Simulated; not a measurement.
# Kick test of a cell of DyB2C2

It was reached by relaxing an invented guess, and it needn't be the stable form of this composition.

Level of theory: DFT PBE, scalar-relativistic, plane waves, PAW, and for the lanthanide a 4f-in-core norm-conserving potential. Plane waves to 630 eV, a k mesh through Γ of 8×8×6 on the computed 10-atom cell and Gaussian smearing (0.10 eV); no spin polarisation.

The cell below (10 atoms, space group C2/c (No. 15)) is relaxed within its symmetry.

```
CELL_PARAMETERS angstrom
2.81297 -3.44152 -0.00784
2.81297 3.44152 -0.00784
-2.65765 0.00000 7.11949
ATOMIC_POSITIONS crystal
Dy 0.50000 0.50000 0.00000
Dy 0.50000 0.50000 0.50000
B 0.90964 0.37937 0.26960
B 0.62063 0.09036 0.23040
B 0.09036 0.62063 0.73040
B 0.37937 0.90964 0.76960
C 0.87869 0.36862 0.76396
C 0.63138 0.12131 0.73604
C 0.12131 0.63138 0.23604
C 0.36862 0.87869 0.26396
```

For the test it was strained at random (σ = 1.5 % a component), the atoms were moved at random (σ = 0.10 Å), and all was relaxed again on a coarse 6×6×4 mesh (in the run’s order of axes) with 0.20 eV smearing, with no symmetry imposed.

Task: Does it come back?

Result: It returns, within 1 meV/atom of the unmoved cell on that mesh and with the same symmetry when read at 0.1 Å (P-1 at 0.01 Å, so small strains and shifts remain). So it is stable against the distortions that fit this cell and that this random move excites. Modes that don't fit the cell aren't tested.

The lanthanide is trivalent by construction, without f bands, f moments or other valences.

Wall time of the runs with 10 atoms in the input, where recorded: PBE single point, 27 s; PBE cell relaxation (2 runs), 8.4 to 8.6 min each. They ran on one thread of AMD EPYC 7R43 (Zen 3). Launch command: `dft run input.yaml --threads 1 --pin off --max-ram 2816MiB --backend cpu --events-out ev --progress --plain --runs-dir out`. Each time covers all that its run computed. The hosts were shared with other jobs. The program was a development build.
